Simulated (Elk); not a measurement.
# Eigenvalues along a path: a virtual crystal with nuclear charges 42.30

```
cell (Å)
  -1.5950 1.5950 1.5950
  1.5950 -1.5950 1.5950
  1.5950 1.5950 -1.5950
atom  nuclear charge  fractional position
  1  42.30  0.0000 0.0000 0.0000
```

The cell is a prototype at a set volume, not relaxed; it needn't be the stable phase.

Level of theory: DFT with PBE, scalar-relativistic, in Elk 11.2.3 (with local patches); a Γ-centred 17×17×17 k mesh, Fermi–Dirac smearing of 0.054 eV, R·Kmax = 7.5, lmax = 8, sphere radii Z=42.30 2.48 bohr, no spin polarisation. all-electron APW+lo with Dirac cores.

Fractional nuclear charges stand for the mean of neighbouring elements (virtual-crystal approximation).

Elk's basis wasn't converged run by run.

Path points, in fractions of the reciprocal vectors: Γ (0.000, 0.000, 0.000), H (0.500, -0.500, 0.500), N (0.000, 0.000, 0.500), P (0.250, 0.250, 0.250). The distance column jumps between branches of the path. Levels in eV from the Fermi level; bands 5 to 10, counted from the lowest band of the run. The gap is zero.

```
# k(1/Å) point b5 b6 b7 b8 b9 b10
0.000 Γ -7.29 -1.64 -1.64 -1.64 1.13 1.13
0.197 - -7.08 -1.65 -1.65 -1.55 0.89 1.22
0.394 - -6.49 -1.64 -1.64 -1.28 0.22 1.48
0.591 - -5.62 -1.57 -1.57 -0.85 -0.70 1.82
0.788 - -4.66 -1.72 -1.36 -1.36 -0.27 2.22
0.985 - -3.93 -2.71 -0.94 -0.94 0.42 2.74
1.182 - -3.74 -3.60 -0.28 -0.28 1.18 3.62
1.379 - -4.32 -4.10 0.60 0.60 1.96 4.97
1.576 - -4.85 -4.67 1.65 1.65 2.60 6.59
1.773 - -5.18 -5.12 2.70 2.70 3.04 8.09
1.970 H -5.29 -5.29 3.20 3.20 3.20 8.76
2.169 - -5.16 -5.13 2.52 2.67 3.23 8.63
2.368 - -4.83 -4.66 1.09 1.45 3.32 8.20
2.567 - -4.45 -3.89 -0.39 0.31 3.45 7.38
2.766 - -4.35 -2.85 -1.67 -0.18 3.60 6.20
2.965 - -4.70 -2.66 -1.59 0.17 3.73 4.72
3.163 - -5.10 -3.27 -0.14 0.82 3.12 3.83
3.362 N -5.27 -3.48 1.15 1.23 1.70 3.87
3.561 - -5.20 -3.40 0.50 1.24 1.63 3.43
3.760 - -5.07 -3.18 -0.66 1.02 1.49 2.40
3.959 - -5.15 -2.84 -1.59 0.76 1.18 1.36
4.158 - -5.72 -2.43 -1.85 0.04 0.61 1.24
4.357 - -6.50 -2.03 -1.73 -0.86 0.70 1.18
4.556 - -7.08 -1.75 -1.65 -1.44 0.98 1.14
4.755 Γ -7.29 -1.64 -1.64 -1.64 1.13 1.13
4.956 - -7.08 -1.71 -1.71 -1.40 1.06 1.06
5.157 - -6.48 -1.98 -1.98 -0.69 0.95 0.95
5.357 - -5.61 -2.39 -2.39 0.49 0.96 0.96
5.558 - -4.61 -2.82 -2.82 1.10 1.10 2.09
5.759 - -3.62 -3.13 -3.13 1.32 1.32 4.00
5.959 - -3.25 -3.25 -2.81 1.53 1.53 5.97
6.160 - -3.17 -3.17 -2.40 1.71 1.71 7.83
6.361 - -2.95 -2.95 -2.56 1.81 1.81 9.10
6.461 P -2.81 -2.81 -2.81 1.82 1.82 9.14
6.561 - -3.12 -2.67 -2.67 1.81 1.81 9.16
6.762 - -3.69 -2.45 -2.45 1.70 1.70 9.30
6.963 - -3.90 -2.44 -2.44 1.57 1.57 9.48
7.163 - -3.59 -2.77 -2.77 1.56 1.56 9.59
7.364 - -3.39 -3.39 -2.70 1.77 1.77 9.72
7.565 - -4.10 -4.10 -1.27 2.15 2.15 9.66
7.765 - -4.73 -4.73 0.52 2.62 2.62 9.34
7.966 - -5.14 -5.14 2.33 3.04 3.04 8.94
8.167 H -5.29 -5.29 3.20 3.20 3.20 8.76
9.873 P -2.81 -2.81 -2.81 1.82 1.82 9.14
9.971 - -3.03 -2.89 -2.54 1.80 1.81 9.15
10.168 - -3.41 -3.33 -1.84 1.64 1.79 8.44
10.365 - -4.17 -3.46 -0.94 1.44 1.75 6.81
10.562 - -4.84 -3.49 0.10 1.27 1.72 5.27
10.759 - -5.22 -3.48 1.04 1.16 1.70 4.07
10.857 N -5.27 -3.48 1.15 1.23 1.70 3.87
```

Timing: the Elk run behind this took 18 s on one thread of Arm Neoverse V1. Launch command: `OMP_NUM_THREADS=1 elk`. The host was shared, so the time is rough.
